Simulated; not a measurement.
Level of theory: DFT PBE, scalar-relativistic, plane waves, PAW. Settings: cutoff 420 eV, Γ-centred meshes spaced at most about 0.3 Å⁻¹ (2π included), Gaussian smearing. No spin polarisation in the final relaxations.

Temperature and zero-point effects are left out.

Two relaxed structures of Cd4Se3S:

A.

```xyz
8
Lattice="-3.0643 3.0643 6.1253 3.0643 -3.0643 6.1253 3.0643 3.0643 -6.1253" Properties=species:S:1:pos:R:3 pbc="T T T"
Cd   -1.4869    1.4869    7.6198
Cd    1.5774    1.5774   -1.4945
Cd    1.4869   -1.4869    7.6198
Cd    1.4869    1.4869    4.6307
Se    3.0643    0.0000    3.0626
Se    0.0000    3.0643    3.0626
Se    0.0000    0.0000    0.0000
S     0.0000    0.0000    6.1253
```

B.

```xyz
8
Lattice="6.1279 0.0000 0.0000 0.0000 6.1279 0.0000 0.0000 0.0000 6.1279" Properties=species:S:1:pos:R:3 pbc="T T T"
Cd    4.6333    4.6333    1.4946
Cd    4.6333    1.4946    4.6333
Cd    1.4946    4.6333    4.6333
Cd    1.4946    1.4946    1.4946
Se    0.0000    3.0640    3.0640
Se    3.0640    0.0000    3.0640
Se    3.0640    3.0640    0.0000
S     0.0000    0.0000    0.0000
```

Question: Which arrangement of the elements on these sites is preferred, and by what margin?

Answer: They are level within the accuracy (1 meV/atom apart, with A the lower in these runs). The two share one framework of sites and differ in which element sits where. A has Se and S ordered on zinc blende sites, space group I-42m (No. 121), 28.8 Å³/atom and a gap of 0.61 eV on its mesh; B has Se and S ordered on zinc blende sites, space group P-43m (No. 215), 28.8 Å³/atom and a gap of 0.60 eV. Counting S or Se atoms around Cd (for each partner element, those within 1.25 times its shortest distance or 1.15 times the sum of covalent radii, where it is the nearest in units of that sum or under 1.3), A and B both have Cd 4. In A, Cd has 1 S at 2.58 Å and 3 Se at 2.68–2.69 Å; Se on a site of symmetry -4 has 4 Cd at 2.68 Å; S has 4 Cd at 2.58 Å; 1 more site not described. In B, around Cd lie 1 S at 2.59 Å and 3 Se at 2.68 Å; Se is surrounded by 4 Cd at 2.68 Å; S is surrounded by 4 Cd at 2.59 Å. Both come from invented guesses.

Kohn–Sham gaps at this level usually fall short of measured ones. With atoms moved at random, P-43m came back. Other cells relaxed within their symmetry can be saddle points.

Of two of the runs behind this (PBE cell relaxation; inputs of 8 atoms), the shorter took 2.4 min of wall time and the longer 8.1 min, on one thread of AMD EPYC 7R43 (Zen 3). Launch command: `dft run input.yaml --threads 1 --pin off --max-ram 2560MiB --backend cpu --events-out ev --progress --plain --runs-dir out`. The hosts were shared, so the times are rough. The program was a development build.
